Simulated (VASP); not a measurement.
# Ag, electron localisation function: which settings are enough?

Ag, Fm-3m (no. 225), 1 atom in the cell. R2SCAN, electron localisation function; PAW potentials Ag (PBE set). VASP 6.6.1.

Wanted: ELF at bond middles within 0.01 by Fourier interpolation.

POSCAR:
```
Ag
1.0
    0.0000000000      2.0427500000      2.0427500000
    2.0427500000      0.0000000000      2.0427500000
    2.0427500000      2.0427500000      0.0000000000
Ag
1
Direct
    0.0000000000      0.0000000000      0.0000000000
```

The series start from Cutoff ENCUT (eV): 500; k mesh: 9 × 9 × 9; PREC: Accurate; SCF threshold EDIFF (eV): 1e-6. Each series keeps the choices made before it, and each single choice may use up half of a tolerance.

## Cutoff ENCUT (eV)

| Cutoff ENCUT (eV) | ELF at bond middles, largest deviation (by Fourier interpolation) | SCF iterations | Time (s) |
|---|---|---|---|
| 300 | 0.000 | 15 | 10 |
| 400 | 0.003 | 15 | 19 |
| 500 | 0.002 | 15 | 18 |
| 700 (reference) | 0.000 | 15 | 30 |

## k mesh

| k mesh | ELF at bond middles, largest deviation (by Fourier interpolation) | SCF iterations | Time (s) |
|---|---|---|---|
| 4 × 4 × 4 | 0.002 | 16 | 6.6 |
| 6 × 6 × 6 | 0.000 | 16 | 7.7 |
| 9 × 9 × 9 | 0.002 | 15 | 10 |
| 12 × 12 × 12 (reference) | 0.000 | 16 | 16 |

## PREC

| PREC | ELF at bond middles, largest deviation (by Fourier interpolation) | SCF iterations | Time (s) |
|---|---|---|---|
| Normal | 0.000 | 17 | 6.6 |
| Accurate (reference) | 0.000 | 16 | 6.6 |

## SCF threshold EDIFF (eV)

| SCF threshold EDIFF (eV) | ELF at bond middles, largest deviation (by Fourier interpolation) | SCF iterations | Time (s) |
|---|---|---|---|
| 0.001 | 0.000 | 10 | 3.9 |
| 0.0001 | 0.000 | 13 | 5.0 |
| 1e-6 (reference) | 0.000 | 17 | 6.6 |

## Question

The rows run from the loosest to the tightest. For each series: choose the loosest value from which every tighter one stays within half of the tolerance.

## Answer

- Cutoff ENCUT (eV): 300
- k mesh: 4 × 4 × 4
- PREC: Normal
- SCF threshold EDIFF (eV): 0.001

## All choices together

| Input | ELF at bond middles, largest deviation (by Fourier interpolation) | Time (s) |
|---|---|---|
| program defaults, k points 0.5 per Å apart (naive) | 0.004 | 2.2 |
| chosen settings | 0.002 | 3.9 |
| reference settings throughout | 0.000 | 55 |

The tolerance is met.

Values of the reference run: ELF at bond middles: 0.1615 by Fourier interpolation.

## The input

INCAR:
```
SYSTEM = Ag
PREC = Normal
ENCUT = 300
EDIFF = 0.001
ISMEAR = 0
SIGMA = 0.05
LASPH = .TRUE.
LREAL = .FALSE.
ALGO = Normal
NELM = 120
LWAVE = .FALSE.
LCHARG = .FALSE.
NBANDS = 12
METAGGA = R2SCAN
LMIXTAU = .TRUE.
LMAXMIX = 4
LELF = .TRUE.
NPAR = 1
```

KPOINTS:
```
Automatic mesh
0
Gamma
  4 4 4
  0 0 0
```

Commands:
```
cat potpaw_PBE.64/Ag/POTCAR > POTCAR
mpirun -np 2 vasp_std > vasp.out
```

The naive input happens to agree within the tolerance here, in 2.2 s.

The chosen input took VASP 6.6.1 3.9 s on 2 cores (Intel Xeon Platinum 8259CL @ 2.50GHz (Skylake/Cascade Lake)), a shared host.

## An input that fails: ELF asked in a non-collinear run

It ends without the result that was asked for.

Changes against the starting input:
```
- NBANDS = 12
+ LNONCOLLINEAR = True
+ MAGMOM = 3*0
- vasp_std
+ vasp_ncl
```
